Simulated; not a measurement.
Theory: DFT PBE, scalar-relativistic, plane waves, PAW. Settings: cutoff 420 eV, Γ-centred meshes spaced at most about 0.3 Å⁻¹, and about 0.25 Å⁻¹ or finer for metals (2π included), Gaussian smearing. No spin polarisation.

These are static total energies at zero pressure.

Two relaxed structures of Si₅P:

A.

```
Si P
1.0
     2.51714   -4.26765    0.00000
     2.51714    4.26765    0.00000
     0.00000    0.00000    4.99790
Si P
5 1
Cartesian
  1.2586 2.1338 2.4989
  1.2586 -2.1338 2.4989
  1.2586 2.1338 0.0000
  1.2586 -2.1338 0.0000
  2.5171 0.0000 2.4989
  2.5171 0.0000 0.0000
```

B.

```
Si P
1.0
     4.57062    0.00000    0.00000
    -2.28531    3.95827    0.00000
     0.00000    0.00000    4.93996
Si P
5 1
Direct
  0.33333 0.66667 0.50000
  0.66667 0.33333 0.50000
  0.33333 0.66667 0.00000
  0.66667 0.33333 0.00000
  0.00000 0.00000 0.50000
  0.00000 0.00000 0.00000
```

Question: Which is lower in energy, and by how much?

Answer: B is lower, by 76 meV/atom. A has space group Cmmm (No. 65), 17.9 Å³/atom and no gap on its mesh; B has space group P6/mmm (No. 191), 14.9 Å³/atom and no gap. Counting Si atoms around P (those within 1.25 times the shortest such distance or 1.15 times the sum of covalent radii, 1.27 where that leaves under three), A has P 6 and B has P 8. A holds Si–Si bonds in all directions (shortest 2.48 Å); B holds Si–Si chains (shortest 2.47 Å). The denser one is the lower, and pressure would at first widen the difference. Even the lower one lies +0.28 eV/atom against the reference forms of the elements (uncorrected), so neither is stable at this level. In A, Si on a site of symmetry 2/m has 6 Si at 2.48–2.52 Å; Si on a second site of symmetry 2/m is surrounded by 2 P at 2.48 Å and 4 Si at 2.50–2.52 Å; around P lie 6 Si at 2.48–2.50 Å; 1 more site not described. In B, Si on a site of symmetry -6m2 has 2 Si at 2.47 Å and 6 Si at 2.64 Å; around Si on a second site of symmetry -6m2 lie 2 Si at 2.47 Å, 3 P at 2.64 Å and 3 Si at 2.64 Å; around P lie 2 Si at 2.47 Å and 6 Si at 2.64 Å; 1 more site not described. Both come from invented guesses. Shaken at random and relaxed again, A falls into a cell with space group Amm2 (No. 38), 222 meV/atom lower and the lowest form computed, so it is a saddle point or a shallow minimum.

Cells without such a test can be saddle points. Some structure types and database cells were kept out of the candidates from the start, so a known form may be missing.
